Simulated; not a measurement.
# SnSe2 (P-3m1): how far a G0W0 gap depends on its settings, part 2 of 2

Plane waves. The steps go on from the part before.

### Step 8. Starting from LDA

Input file input.yaml:

```yaml
crystal:
  lattice:
    - [3.8251493298, 0.0, 0.0]
    - [-1.9125746649, 3.3126764929, 0.0]
    - [0.0, 0.0, 6.2270790644]
  atoms:
    - { symbol: Sn, position: [0.0, 0.0, 0.0] }
    - { symbol: Se, position: [0.3333333333, 0.6666666667, 0.2530782229] }
    - { symbol: Se, position: [0.6666666667, 0.3333333333, 0.7469217771] }
kpoints:
  mp_grid: { grid: [6, 6, 2] }
hamiltonian:
  xc: lda
scf:
  occupations: { method: fixed }
gw:
  n_empty_bands: 296
  ecut_chi: 140
  qp_bands: [v2, c2]
  qp_kpoints: band_edges
  screening: { model: contour_deformation }
```

On the command line:

```console
dft run input.yaml --threads 2 --pin off --max-ram 3686MiB --backend cpu --events-out ev --progress --plain --runs-dir out
```

What it wrote:

```text
Warning: RAYON_NUM_THREADS=2 ignored (pool sized by the plan → 2); use --threads N
Engine: dft, x86_64-unknown-linux-gnu
Pseudopotentials: kind: paw
Pseudopotential: Sn, paw, valence charge 14, recommended cutoff 420 eV (normal), Sn.paw
Pseudopotential: Se, paw, valence charge 16, recommended cutoff 420 eV (normal), Se.paw
Functional definition: SPW92
  exchange = slater_x
  correlation = pw_c
Crystal: 3 atoms, lattice volume = 78.906 Å³
Basis set: ecut = 420 eV, 1545 PW (Γ)
Bands: 28, of which v1, the nominal top of the filled ones, is band 23 counted from 1 (22 counted from 0)
Symmetry: 12 space group operations
Space group: P-3m1 (ITA 164), of the structure as read, at distance tolerance 4.3e-5 Å
k-points: 14 of 72
Non-local potential: Sn, projectors of the file, l = 0: 2, l = 1: 2, l = 2: 2, l = 3: 2
Non-local potential: Se, projectors of the file, l = 0: 2, l = 1: 2, l = 2: 3, l = 3: 1
PAW form: soft (Blöchl's): semilocal exchange-correlation on the pseudo side does not see the compensation charge
PAW frozen core: Sn, regenerated for the run's functional, and the local potential with it (the file was generated under x = pbe(κ = 0.804, μ = 0.2195149727645171), c = pbe(β = 0.06672455060314922))
PAW frozen core: Se, regenerated for the run's functional, and the local potential with it (the file was generated under x = pbe(κ = 0.804, μ = 0.2195149727645171), c = pbe(β = 0.06672455060314922))
PAW one-centre angular grid: Sn, 590 points (default); XC on 64 Gauss nodes
PAW one-centre angular grid: Se, 590 points (default); XC on 64 Gauss nodes
Initial density: superposition of atomic densities (neutral atoms: chi_scale 0, normalization atom), corrected by the library's trained network
Initial wavefunctions: pseudopotential atomic-orbital guess
Functional: x = slater, c = lda
SCF iter   1: F=—  HF=-16647.004780 eV  |F-HF|=—  |Δ(HF+E_count)|=         —  Δρ=5.26e-3  dr2=9.80e-3  ethr=1.77e-3  ⟨swp⟩=5.0  Hψ=1424  notcnv=0  defer=36
preconditioner: auto → Resta (q_TF=auto, 2.494 Å⁻¹)  ε∞=2.8  [insulator: Δε(μ)=0.657 eV  Ē_g=15.924 eV  n_scr=22 (ndim 8)  ℏωp=21.3 eV  f_vac=0.078  ε∞_Penn≈2.8]
SCF iter   2: F=—  HF=-16646.999610 eV  |F-HF|=—  |Δ(HF+E_count)|=   5.17e-3  Δρ=2.60e-3  dr2=2.47e-3  ethr=2.13e-5  ⟨swp⟩=2.0  Hψ=716  notcnv=0  defer=40
SCF iter   3: F=—  HF=-16646.998957 eV  |F-HF|=—  |Δ(HF+E_count)|=   6.53e-4  Δρ=3.80e-4  dr2=1.05e-4  ethr=5.37e-6  ⟨swp⟩=2.0  Hψ=590  notcnv=0  defer=40
SCF iter   4: F=—  HF=-16646.998948 eV  |F-HF|=—  |Δ(HF+E_count)|=   9.13e-6  Δρ=1.12e-4  dr2=1.93e-5  ethr=2.29e-7  ⟨swp⟩=2.0  Hψ=706  notcnv=0  defer=40
SCF iter   5: F=—  HF=-16646.998939 eV  |F-HF|=—  |Δ(HF+E_count)|=   9.23e-6  Δρ=2.72e-5  dr2=1.01e-6  ethr=4.20e-8  ⟨swp⟩=2.0  Hψ=700  notcnv=0  defer=14
SCF iter   6: F=—  HF=-16646.998939 eV  |F-HF|=—  |Δ(HF+E_count)|=   4.22e-8  Δρ=1.34e-5  dr2=1.59e-7  ethr=2.19e-9  ⟨swp⟩=2.1  Hψ=552  notcnv=0  defer=14
SCF iter   7: F=-16646.998939 eV  HF=-16646.998939 eV  |F-HF|=3.10e-9  |Δ(HF+E_count)|=   4.77e-8  Δρ=2.62e-6  dr2=6.35e-9  ethr=2.17e-10  ⟨swp⟩=8.3  Hψ=1502  notcnv=0
SCF 1 converged in 7 iterations: F = -16646.998939 eV  dr2 = 6.35e-9
NSCF: frozen V_eff on 14 k-points
G₀W₀ screening: q 1/14
G₀W₀ screening: q 2/14 (q-point 11)
G₀W₀ screening: q 3/14 (q-point 12)
G₀W₀ screening: q 4/14 (q-point 3)
G₀W₀ screening: q 5/14 (q-point 4)
G₀W₀ screening: q 6/14 (q-point 5)
G₀W₀ screening: q 7/14 (q-point 6)
G₀W₀ screening: q 8/14 (q-point 9)
G₀W₀ screening: q 9/14 (q-point 10)
G₀W₀ screening: q 10/14 (q-point 7)
G₀W₀ screening: q 11/14 (q-point 8)
G₀W₀ screening: q 12/14 (q-point 13)
G₀W₀ screening: q 13/14 (q-point 14)
G₀W₀ screening: q 14/14 (q-point 2)
G₀W₀ self-energy: k 1/12
WARN: the run was ended behind the SCF: a stop after 0 completed self-energy k-points. The result of record stands; what else was asked for is given out only as far as it was finished by then, or is formed of that. The run will not end as completed
SCF converged after 7 iterations
Free energy (F): -16646.998939 eV
Harris-Foulkes:  -16646.998939 eV  (|F-HF|=3.10e-9)
Internal energy: -16646.998939 eV  (E = F + TS)
E sigma→0 (E₀):  -16646.998939 eV
Fermi energy:    7.463766 eV
--- Per-component energies (eV) ---
  E_band       = -887.555970
  E_kinetic    = 426.809442
  E_local      = -6130.427170  (includes V_loc(G=0)·N_el)
  E_nonlocal   = -1204.910979
  E_hartree    = 3125.249225
  E_xc         = -584.884639
  E_vxc        = -294.299281  (∫ρ·V_xc dr)
  E_paw        = -7653.267659  (= ΣΔE_a)
  E_vpaw       = 64.770865  (= ΣTr[D̂ρ^β])
  E_aug_tail   = -0.001259  (compensation charges beyond the density's cutoff)
  E_ewald      = -4630.425523
  E_core_change = 4.859623  (= ΣΔE_core)
  E_smearing   = -0.000000  (= −TS)
  E_closure    = -0.000000  (closes the sum)
  Σ components = -16646.998939   (vs F -16646.998939, Δ=0.00e0)
--- Band table (eV; the first three rows and the last of 14) ---
  k-point 0: bands = ["-39.4813", "-39.4813", "-39.4812", "-39.4812", "-39.4584", "-39.4584", "-39.4579", "-39.4579", "-39.4491", "-39.4489", "-13.6171", "-13.6171", "-13.5784", "-13.5663", "-13.5663", "-6.3284", "-4.7045", "1.2682", "6.9328", "6.9328", "7.2190", "7.2190", "7.3789", "8.2951", "10.4239", "12.0548", "12.0548", "15.4863"]
  k-point 1: bands = ["-39.4813", "-39.4813", "-39.4812", "-39.4812", "-39.4582", "-39.4582", "-39.4580", "-39.4580", "-39.4490", "-39.4490", "-13.6171", "-13.6171", "-13.5783", "-13.5663", "-13.5663", "-6.1461", "-5.0462", "2.1158", "5.3589", "6.8343", "6.8343", "7.3808", "7.3808", "9.8177", "10.3146", "11.7937", "11.7937", "15.3047"]
  k-point 2: bands = ["-39.4813", "-39.4812", "-39.4811", "-39.4811", "-39.4584", "-39.4584", "-39.4579", "-39.4579", "-39.4490", "-39.4488", "-13.6291", "-13.6082", "-13.5744", "-13.5690", "-13.5647", "-6.0628", "-4.5400", "1.3004", "4.9334", "5.9815", "6.1454", "7.4081", "7.4638", "9.5960", "11.0607", "12.1543", "12.4767", "14.6731"]
  k-point 13: bands = ["-39.4809", "-39.4809", "-39.4809", "-39.4809", "-39.4583", "-39.4582", "-39.4582", "-39.4582", "-39.4487", "-39.4487", "-13.6341", "-13.6341", "-13.5654", "-13.5654", "-13.5470", "-4.3180", "-4.3180", "0.1734", "3.4161", "3.4161", "3.8707", "7.1065", "7.1065", "9.7255", "11.8887", "11.8887", "13.3969", "15.5944"]
Error: SIGTERM received: cancelled by the caller after 0 completed self-energy k-points, in an analysis behind the self-consistent cycle: that cycle's result was reported, and what else the deck asks for behind it is given out only as far as it was finished by then, or is formed of that: a new run makes the rest, from the state that this one saved, where it saved one
```

Wall time 4.3 min (2 threads of an x86-64 CPU, shared host).

The run was cut off at its time limit, and its values are not used.

### Step 9. Results

The summary covers parts 1 to 2.

| start | potentials | frequencies | empty bands | cutoff (eV) | mesh | Kohn-Sham gap (eV) | G0W0 gap (eV) |
| --- | --- | --- | --- | --- | --- | --- | --- |
| PBE | PAW | full | 128 | 80 | 6×6×2 | 0.79 | 1.27 |
| PBE | PAW | full | 296 | 140 | 6×6×2 | 0.79 | 1.29 |
| PBE | PAW | full | 545 | 210 | 6×6×2 | 0.79 | 1.29 |
| PBE | PAW | full | 128 | 80 | 6×6×4 | 0.79 | 1.27 |
| PBE | PAW | pole | 296 | 140 | 6×6×2 | 0.79 | 1.34 |
| PBE | NC | full | 296 | 140 | 6×6×2 | 0.79 | 1.30 |

Gaps are those on each run's own mesh. Runs that failed or were set aside have no row.

**Reading.** With bands and cutoff raised together, from 128 bands at 80 eV to 545 at 210 eV, the gap moves by +0.02 eV, and on the last rung by +0.01 eV; extrapolated in 1/N from the last two rungs, the limit on this k mesh would lie near 1.3 eV. The plasmon pole changes the gap by +0.051 eV. Norm-conserving potentials change it by +0.009 eV. On the finer mesh the quasiparticle shift is +0.49 eV, against +0.48 eV on the coarse one. Spin-orbit coupling is left out.
